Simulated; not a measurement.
## ZrO₂ — field gradients at the nuclei

The cell is a structure deposited in the COD, ions relaxed with PBE at fixed cell.

```
CELL_PARAMETERS angstrom
5.26000 0.00000 0.00000
0.00000 5.06800 0.00000
0.00000 0.00000 5.07700
ATOMIC_POSITIONS crystal
Zr 0.96898 0.73294 0.75353
Zr 0.03102 0.26706 0.25353
Zr 0.46898 0.26706 0.75353
Zr 0.53102 0.73294 0.25353
O 0.63148 0.92870 0.88941
O 0.36852 0.07130 0.38941
O 0.13148 0.07130 0.88941
O 0.86852 0.92870 0.38941
O 0.76717 0.46096 0.00106
O 0.23283 0.53904 0.50106
O 0.26717 0.53904 0.00106
O 0.73283 0.46096 0.50106
```

Atoms are numbered from 1 in the order listed; like atoms form one site, named after its first atom.

All values are calculated (DFT, r2SCAN, plane waves and PAW, scalar-relativistic, 500 eV cutoff, Γ-centred 4×5×5 k-points, Fermi–Dirac smearing 0.02 eV), not measured.

V_zz is the principal component of the electric field gradient with the largest magnitude, η = (V_xx − V_yy)/V_zz and C_Q = eQV_zz/h. Directions are in the Cartesian axes of the cell vectors above, for the atom listed; none is given where the gradient is under 0.02 or η is above 0.95.

```
site  first atom                               first shell  V_zz (10²¹ V/m²)     η  direction of V_zz (x, y, z)
  Zr           1                        7 O at 2.04–2.26 Å              4.49  0.82              0.14 -0.25 0.96
  O5           5  3 Zr at 2.04–2.16 Å; also 1 Zr at 3.28 Å             -2.62  0.66               0.69 0.69 0.22
  O9           9                       4 Zr at 2.13–2.26 Å              2.22  0.22               0.66 0.72 0.20
```

Without spin–orbit coupling (the program notes it for Zr) the gradients can shift by some per cent, and by up to a factor of two, as the program warns.

Timing: the run behind this (12 atoms in its input) took 71 s on one thread of Arm Neoverse V1. The command was `dft run input.yaml --threads 1 --pin off --max-ram 2560MiB --backend cpu --events-out ev --progress --plain --runs-dir out`. The host was shared, so the time is rough. The program was a development build.
